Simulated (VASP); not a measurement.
From an unnamed-code input to VASP: Mg2Sn (strained antifluorite)

Unnamed-code input

```yaml
crystal:
  lattice:
    - [0.0, 3.3799352821, 3.4813333405]
    - [3.3799352821, 0.0, 3.4813333405]
    - [3.3799352821, 3.3799352821, 0.0]
  atoms:
    - { symbol: Sn, position: [0.0, 0.0, 0.0] }
    - { symbol: Mg, position: [0.25, 0.25, 0.25] }
    - { symbol: Mg, position: [0.75, 0.75, 0.75] }
kpoints:
  mp_grid: { grid: [6, 6, 6] }
  band_path:
    path:
      - [0.0, 0.0, 0.0]
      - [0.5, 0.0, 0.5]
      - [0.625, 0.25, 0.625]
      - [0.375, 0.375, 0.75]
      - [0.5, 0.5, 0.5]
      - [0.5, 0.25, 0.75]
      - [0.0, 0.5, 0.5]
    npoints: 1
hamiltonian:
  xc: pbe
scf:
  occupations: { method: fermi_dirac, width: 0.02 }
  n_extra_bands: 4
output:
  forces: true
  stress: true
  eigenvalues: true
```

Q: Translate this input to VASP.

A: 

INCAR

```
NELM = 120
NSW = 0
LREAL = .FALSE.
NBANDS = 16
LWAVE = .FALSE.
IBRION = -1
GGA = PE
LCHARG = .FALSE.
ISMEAR = -1
ISIF = 2
ENCUT = 520
SIGMA = 0.02
EDIFF = 1E-7
LASPH = .TRUE.
PREC = Accurate
```

KPOINTS

```
KPOINTS created by Atomic Simulation Environment
0
Gamma
6 6 6
0 0 0
```

KPOINTS_OPT

```
special points
7
Reciprocal
0.0000000000 0.0000000000 0.0000000000 1
0.5000000000 0.0000000000 0.5000000000 1
0.6250000000 0.2500000000 0.6250000000 1
0.3750000000 0.3750000000 0.7500000000 1
0.5000000000 0.5000000000 0.5000000000 1
0.5000000000 0.2500000000 0.7500000000 1
0.0000000000 0.5000000000 0.5000000000 1
```

POSCAR

```
Sn Mg
 1.0000000000000000
     0.0000000000000000    3.3799352820999999    3.4813333405000000
     3.3799352820999999    0.0000000000000000    3.4813333405000000
     3.3799352820999999    3.3799352820999999    0.0000000000000000
 Sn  Mg
   1   2
Cartesian
  0.0000000000000000  0.0000000000000000  0.0000000000000000
  1.6899676410499997  1.6899676410499997  1.7406666702500000
  5.0699029231499990  5.0699029231499990  5.2220000107499995
```

VASP ran with the recommended PBE PAW datasets (18 valence electrons in the cell). Other inputs would serve too.

```
                                                     unnamed                               VASP
gap between bands v and c  -0.34 eV (bands overlap: a metal)  -0.35 eV (bands overlap: a metal)
         least direct gap                            1.21 eV                            1.20 eV
                 pressure                           -0.2 GPa                           -0.4 GPa
```

Each program uses its own PAW datasets. VASP's cell holds 18 valence electrons and the unnamed code's 34. The unnamed code's stress includes a Pulay correction; VASP's doesn't.

Timing: the PBE single point behind this (3 atoms in its input) took 38 s on one MPI rank of Intel Xeon Platinum 8488C. The command was `mpirun -np 1 vasp_std`. The host was shared, so the time is rough.
